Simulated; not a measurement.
# Structures of CaBeRh: which is lowest?

Plane-wave DFT with scalar-relativistic PAW potentials, cutoff 420 eV, Γ-centred meshes chosen by cell and gap, Gaussian smearing with energies taken to zero width. Every cell was relaxed (cell and atoms) in a run of its own, within the symmetry of its start. Functional: PBE.

Relaxed structures (starts from databases or built by putting these elements on another compound's sites):
A. P4/nmm, 6 atoms in the computed cell, a = 4.054 Å, c = 6.597 Å; sites (symmetry × multiplicity) Ca 4mm × 2, Be -4m2 × 2, Rh 4mm × 2; start: built
B. P4/nmm, 6 atoms in the computed cell, a = 4.213 Å, c = 6.649 Å; sites (symmetry × multiplicity) Ca 4mm × 2, Be 4mm × 2, Rh -4m2 × 2; start: built
C. P6_3mc, 6 atoms in the computed cell, a = 3.818 Å, c = 9.525 Å; sites (symmetry × multiplicity) Ca 3m. × 2, Be 3m. × 2, Rh 3m. × 2; start: built

Question: Rank them by energy. Could pressure change the order?

Answer:
| structure | group | E − E(lowest) (meV/atom) | V (Å³/atom) | gap on mesh (eV) |
| --- | --- | --- | --- | --- |
| B | P4/nmm | 0.0 | 19.67 | 0.00 |
| A | P4/nmm | 71 | 18.07 | 0.00 |
| C | P6_3mc | 298 | 20.04 | 0.00 |

B is lowest, 71 meV/atom under A. A is denser by 1.60 Å³/atom, so pressure favours it: ΔE/ΔV, with ΔE in eV and 1 eV/Å³ = 160.2 GPa, gives about 7 GPa for equal enthalpy if both cells were rigid, a rough figure since the two compress differently. Other structures may lie lower than all of these, and vibrations aren't counted.

Timing: 3 timed runs behind this (PBE cell relaxation; inputs of 6 atoms) needed 82 s to 2.5 min of wall time each, on one thread of Arm Neoverse V2. Launch command: `dft run input.yaml --threads 1 --pin off --max-ram 2560MiB --backend cpu --events-out ev --progress --plain --runs-dir out`. The hosts were shared with other jobs. The program was a development build.
